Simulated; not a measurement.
**What a trial cell of ZnAs3 relaxes into**

Level of theory: DFT PBE, scalar-relativistic, plane waves, PAW. Cutoff 420 eV, Γ-centred k mesh, Gaussian smearing, no spin polarisation in the final step.

The start puts ZnAs3 on the BiF3 (D0_3) structure type (Fm-3m, No. 225), with Zn in place of Bi, As in place of F, at a guessed volume.

```yaml
crystal:
  lattice:
    - [0.00000, 3.52183, 3.52183]
    - [3.52183, 0.00000, 3.52183]
    - [3.52183, 3.52183, 0.00000]
  atoms:
    - { symbol: Zn, position: [0.00000, 0.00000, 0.00000] }
    - { symbol: As, position: [0.50000, 0.50000, 0.50000] }
    - { symbol: As, position: [0.25000, 0.25000, 0.25000] }
    - { symbol: As, position: [0.75000, 0.75000, 0.75000] }
```

Steps on the 4×4×4 mesh (4 atoms). 4 of 4 steps are shown, and the free energy counts from the last. Trial steps that were taken back and renewals of the plane-wave basis can be among the rows.

```json
{"step": "1", "ΔF (meV/atom)": "101.9", "V (Å³/atom)": "21.84", "P (GPa)": "-8.12"}
{"step": "2", "ΔF (meV/atom)": "1.7", "V (Å³/atom)": "18.80", "P (GPa)": "-1.54"}
{"step": "3", "ΔF (meV/atom)": "-0.7", "V (Å³/atom)": "18.21", "P (GPa)": "0.39"}
{"step": "4", "ΔF (meV/atom)": "0.0", "V (Å³/atom)": "18.21", "P (GPa)": "0.38"}
```

Steps on the 12×12×12 mesh (4 atoms). 4 of 5 steps are shown, and the free energy counts from the last.

```tsv
step	ΔF (meV/atom)	V (Å³/atom)	P (GPa)
1	2.5	18.21	1.85
2	1.6	19.00	-1.29
3	0.1	18.67	-0.06
5	0.0	18.65	0.00
```

A final relaxation ran on a 12×12×12 mesh. The relaxed crystal, Fm-3m (No. 225):

Space group Fm-3m (No. 225). a = 6.683 Å, b = 6.683 Å, c = 6.683 Å, α = 90.00°, β = 90.00°, γ = 90.00°
```
atom site symmetry x y z
  Zn    4a m-3m  0.0000  0.0000  0.0000
  As    4b m-3m  0.5000  0.0000  0.0000
  As    8c      -43m  0.2500  0.7500  0.7500
```

For ZnAs3, the volume per atom is 18.65 Å³, the density is 6.46 g/cm³ and the energy over the elements is 0.37 eV/atom. The gap on the 12×12×12 mesh is 0 eV (a metal).

Energies over the elements count from the elements' standard structures at the same level, with no empirical corrections.

The final run used a 12×12×12 mesh on its 4-atom cell and 0.10 eV smearing. The k mesh leaves about 4 meV/atom of noise in metals.

Symmetry constrained the relaxation, so the result can be a saddle point.

Cost: 3 runs of about 0.83 core-minutes in all, on Arm Neoverse V2 (shared hosts).